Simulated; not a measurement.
A crystal relaxed with r2SCAN has space group Cm (No. 8) and a = 12.072 Å, b = 3.968 Å, c = 6.827 Å, β = 122.2°.

```tsv
atom	site	x	y	z
Xx	2a	0.9415	0.0000	0.4791
Y	2a	0.8397	0.5000	0.6791
N	2a	0.8243	0.0000	0.4645
N	2a	0.0361	0.0000	0.4325
Y	2a	0.0235	0.5000	0.2399
Y	2a	0.7357	0.0000	0.0345
N	2a	0.3108	0.0000	0.9795
N	2a	0.0385	0.5000	0.9410
```

The r2SCAN gap is indirect, 1.99 eV (A to Γ), below the direct gap of 2.15 eV at Γ. HSE06 gives an indirect gap of 2.54 eV, from A to Γ; the least direct gap is 2.71 eV at Γ. With PBE the valence top lies at A and the conduction bottom at Γ, 1.68 eV higher; the smallest vertical gap, at Γ, is 1.85 eV. Meshes: r2SCAN 8×8×6, HSE06 4×4×4, PBE 8×8×6.

Q: Which element is Xx?
A. Tl
B. B
C. In
D. Ga

A: B. Xx is B: Y3BN4, ordered on the wurtzite lattice (Cm) with 8 atoms a cell (it has left that coordination). B has 2 N at 1.34–1.36 Å; Y has 4 N at 2.09–2.41 Å; N has 1 B at 1.36 Å and 3 Y at 2.41–2.53 Å; N has 1 B at 1.34 Å and 2 Y at 2.34 Å; Y has 4 N at 2.14–2.34 Å; Y has 4 N at 2.11–2.53 Å; N has 4 Y at 2.21–2.29 Å; N has 3 Y at 2.09–2.14 Å.

These are computed values for a spin-unpolarised cell that may be hypothetical; none is a measurement.

Spin-orbit coupling is left out.

The meshes of the hybrids are coarse, so their gaps aren't converged to the digits shown.

Cost: 6 timed runs behind this (inputs of 8 atoms) took 19 s to 2.7 min of wall time each (median 2 min), on 4 threads of Arm Neoverse V2. Of these: PBE band structure, 19 s; r2SCAN single point, 35 s; r2SCAN relaxation, 1.8 min; PBE relaxation, 2.2 min; HSE06 single point, 2.6 min. The times give a sense of scale, and aren't a controlled comparison. The hosts were shared, so the times are rough. The program was a development build.
